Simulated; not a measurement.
Computed with DFT PBE, scalar-relativistic, plane waves, PAW. All cells share a 420 eV cutoff and Γ-centred k meshes spaced at most about 0.3 Å⁻¹ (about 0.25 or finer for metals, 2π included). No spin polarisation in the final relaxations.

These are static total energies at zero pressure.

Compare these two cells of ReP₃, each relaxed at this level.

A.

Space group Fm-3m (No. 225). a = 6.001 Å, b = 6.001 Å, c = 6.001 Å, α = 90.00°, β = 90.00°, γ = 90.00°
```json
{"atom": "Re", "site": "4a", "symmetry": "m-3m", "x": "0.0000", "y": "0.0000", "z": "0.0000"}
{"atom": "P", "site": "4b", "symmetry": "m-3m", "x": "0.5000", "y": "0.0000", "z": "0.0000"}
{"atom": "P", "site": "8c", "symmetry": "-43m", "x": "0.2500", "y": "0.2500", "z": "0.7500"}
```

B.

Space group P-6m2 (No. 187). a = 3.168 Å, b = 3.168 Å, c = 6.640 Å, α = 90.00°, β = 90.00°, γ = 120.00°
```csv
atom,site,symmetry,x,y,z
Re,1e,-6m2,0.6667,0.3333,0.0000
P,1f,-6m2,0.6667,0.3333,0.5000
P,2h,3m.,0.3333,0.6667,0.2468
```

Question: Which form is favoured at zero pressure, and by what margin per atom?

Answer: B is lower, by 0.30 eV/atom. A has the BiF3 (D0_3) type, space group Fm-3m (No. 225), 13.5 Å³/atom and no gap on its mesh; B has space group P-6m2 (No. 187), 14.4 Å³/atom and no gap. Counting P atoms around Re (those within 1.25 times the shortest such distance or 1.15 times the sum of covalent radii; a plus sign parts nearer from farther groups), A has Re 8+6 and B has Re 6. The lower one is the more open, so pressure narrows the difference. Even the lower one lies +0.13 eV/atom against the reference forms of the elements (uncorrected), so neither is stable at this level. In A, Re has 8 P at 2.60 Å and 6 P at 3.00 Å; P on a site of symmetry m-3m is surrounded by 8 P at 2.60 Å and 6 Re at 3.00 Å; around P on a site of symmetry -43m lie 4 P at 2.60 Å, 4 Re at 2.60 Å and 6 P at 3.00 Å. In B, around Re lie 6 P at 2.46 Å; around P on a site of symmetry -6m2 lie 6 P at 2.48 Å; around P on a site of symmetry 3m lie 3 Re at 2.46 Å and 3 P at 2.48 Å. Both come from invented guesses. A third cell relaxed alike, in P-6m2, lies 93 meV/atom below the lower of the two.

These runs have no spin–orbit coupling, which can matter for Re. Cells relaxed within their symmetry can be saddle points.

Time and hardware: 3 of the runs behind this (PBE cell relaxation; inputs of 4 atoms) took 23 s to 2.2 min of wall time each, on one thread of Arm Neoverse V1. Launch command: `dft run input.yaml --threads 1 --pin off --max-ram 2560MiB --backend cpu --events-out ev --progress --plain --runs-dir out`. The hosts were shared, so the times are rough. The program was a development build.
